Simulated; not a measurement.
This BaB6 structure is the end of a relaxation. The cell was found from a structure generator's guess, not taken from experiment.

All numbers below come from DFT PBE, scalar-relativistic, plane waves, PAW. Cutoff 420 eV, Γ-centred mesh, Gaussian smearing, no spin polarisation.

```
Ba B
1.0
     5.09498    0.00000    0.00000
    -2.54749    4.41238    0.00000
     0.00000    0.00000    5.23520
Ba B
1 6
Direct
  0.00000 0.00000 0.00000
  0.33583 0.00000 0.50000
  0.00000 0.33583 0.50000
  0.66417 0.66417 0.50000
  0.66417 0.00000 0.50000
  0.00000 0.66417 0.50000
  0.33583 0.33583 0.50000
```

Energies over the elements count from the elements' standard structures at the same level, with no fitted energy shifts.

Task: What space group does it have?

Result: P6/mmm (No. 191). Conventional cell: a = 5.095 Å, c = 5.235 Å. Around Ba lie 12 B at 3.13 Å; around B lie 3 B at 1.67–1.71 Å, 6 B at 2.93–2.96 Å and 2 Ba at 3.13 Å.

Task: How far does it lie from the elements in energy?

Result: +0.50 eV/atom. The separate elements lie lower, so it is unstable against them.

Task: Is it a metal?

Result: Yes, bands cross the Fermi level on the 12×12×8 mesh.

The last run used a 12×12×8 mesh (in the run's order of axes) for its 7-atom cell and Gaussian smearing of 0.10 eV. A structure relaxed within its symmetry needn't be a true minimum.

Wall time of the runs with 7 atoms in the input, where recorded: PBE single point, 3.3 s; PBE cell relaxation (2 runs), 49 s to 1.7 min each. They ran on one thread of Intel Xeon at 2.7 GHz. Launch command: `dft run input.yaml --threads 1 --pin off --max-ram 2560MiB --backend cpu --events-out ev --progress --plain --runs-dir out`. Each time covers all that its run computed. The hosts were shared with other jobs. The program was a development build.
